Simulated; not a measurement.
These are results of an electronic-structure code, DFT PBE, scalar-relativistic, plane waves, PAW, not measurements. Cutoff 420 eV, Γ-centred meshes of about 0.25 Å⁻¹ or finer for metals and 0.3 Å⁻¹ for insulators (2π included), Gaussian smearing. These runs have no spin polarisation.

All energies are static (0 K, no zero-point motion).

Compare these two cells of Ir2Se2S, each relaxed at this level.

A.

Space group P-3m1 (No. 164). a = 3.781 Å, b = 3.781 Å, c = 8.469 Å, α = 90.00°, β = 90.00°, γ = 120.00°
```csv
atom,site,symmetry,x,y,z
Ir,2d,3m.,0.3333,0.6667,0.3945
Se,2c,3m.,0.0000,0.0000,0.7206
S,1a,-3m.,0.0000,0.0000,0.0000
```

B.

Space group R-3m:H (No. 166). a = 4.132 Å, b = 4.132 Å, c = 22.277 Å, α = 90.00°, β = 90.00°, γ = 120.00°
```json
{"atom": "Ir", "site": "6c", "symmetry": "3m", "x": "0.0000", "y": "0.0000", "z": "0.8056"}
{"atom": "Se", "site": "6c", "symmetry": "3m", "x": "0.0000", "y": "0.0000", "z": "0.7018"}
{"atom": "S", "site": "3b", "symmetry": "-3m", "x": "0.6667", "y": "0.3333", "z": "0.8333"}
```

Question: Which would you expect to be lower, and how large is the difference?

Answer: A is lower, by 8 meV/atom. A has space group P-3m1 (No. 164), 21.0 Å³/atom and no gap on its mesh; B has space group R-3m (No. 166), 22.0 Å³/atom and no gap. Counting S or Se atoms around Ir (for each partner element, those within 1.25 times its shortest distance or 1.15 times the sum of covalent radii, where it is the nearest in units of that sum or under 1.3), A has Ir 3 and B has Ir 4. The denser one is the lower, and pressure would at first widen the difference. Even the lower one lies +0.28 eV/atom against the reference forms of the elements (uncorrected), so neither is stable at this level. In A, Ir is surrounded by 3 Se at 2.39 Å and 3 Ir at 2.82 Å; Se is surrounded by 1 S at 2.37 Å and 3 Ir at 2.39 Å; S has 2 Se at 2.37 Å. In B, Ir has 1 Se at 2.31 Å, 3 S at 2.46 Å and 3 Ir at 2.69 Å; Se has 1 Ir at 2.31 Å and 3 Se at 2.85 Å; S has 6 Ir at 2.46 Å. Both come from trial cells of a structure search, whose lowest cell (Cc, 20.9 Å³/atom) lies 0.38 eV/atom below the lower of the two.

The k mesh leaves some 4 meV/atom of noise in the energy of each metallic cell. These runs have no spin–orbit coupling, which can matter for Ir. Trial moments fell under 0.15 μB along the way in P-3m1 and R-3m; another start might hold them. Cells relaxed within their symmetry can be saddle points. Some types were kept out of the candidates beforehand, so the set may lack a known form.

Time and hardware: 5 of the runs behind this (PBE cell relaxation; inputs of 5 to 10 atoms) took 77 s to 17 min of wall time each (median 98 s), on one thread of Intel Xeon at 2.7 GHz. Launch command: `dft run input.yaml --threads 1 --pin off --max-ram 2560MiB --backend cpu --events-out ev --progress --plain --runs-dir out`. The hosts were shared with other jobs. The program was a development build.
